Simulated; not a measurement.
The system is CrN.

```xyz
2
Lattice="2.5087 0.0000 0.0000 0.0000 2.5087 0.0000 0.0000 0.0000 2.5087" Properties=species:S:1:pos:R:3 pbc="T T T"
Cr    1.2543    1.2543    1.2543
N     0.0000    0.0000    0.0000
```

The cell was built by a generator and needn't be a form met in nature.

```yaml
Program: an electronic-structure code
Task: relaxation of cell and atoms
Functional: r2SCAN
Potentials_or_basis: built-in PAW
Cutoff: "500 eV (not typed: the program's choice for these potentials)"
k_mesh: 11 × 11 × 11
Occupations: fermi-dirac, width 0.05 eV
Spin: collinear spin, ferromagnetic start
Starting_moments: "[3.0, 0.0] μB"
Hubbard_terms: Cr d U = 2 eV
```

At the start: volume 7.89 Å³/atom.

Problem. How do energy, volume and symmetry change on relaxing?

Solution. It ends after 9 steps and the volume is 9.52 Å³/atom (+20.5 %); space group Pm-3m (No. 221, to 0.05 Å); moment 3.00 μB per cell.

Step by step:
```tsv
step	energy change (eV)	largest force (eV/Å)	volume (Å³)
1	0.0000	0.0000	15.79
2	-0.3343	0.0000	17.26
3	-0.4367	0.0000	18.53
4	-0.4438	0.0000	19.03
5	-0.4438	0.0000	19.02
6	-0.4474	0.0000	19.02
7	-0.4474	0.0000	19.03
8	-0.4474	0.0000	19.03
9	-0.4474	0.0000	19.03
```

Final structure:
```
Cr N
1.0
     2.66992    0.00000    0.00000
     0.00000    2.66992    0.00000
     0.00000    0.00000    2.66992
Cr N
1 1
Direct
  0.50000 0.50000 0.50000
  0.00000 0.00000 0.00000
```

Caveat: the magnetic or orbital state may not be the lowest; the electronic state changed during the relaxation; the volume moved by over 15 %; the plane-wave basis is chosen anew once the cell has moved, so the energies of steps on either side of that aren't comparable; a cell with one magnetic atom can't hold antiferromagnetic order, which such compounds often take; the PAW data sets come from PBE, with cores solved anew for the run's functional, which leaves a small shift of forces and pressure.

The r2SCAN+U cell relaxation behind this (2 atoms in its input) took 46 s of wall time on 2 threads of Arm Neoverse V2, with a peak memory of 0.6 GiB. Launch command: `dft run input.yaml --threads 2 --pin off --max-ram 5632MiB --backend cpu --events-out ev --progress --plain --runs-dir out`. The host was shared, and the program was a development build.
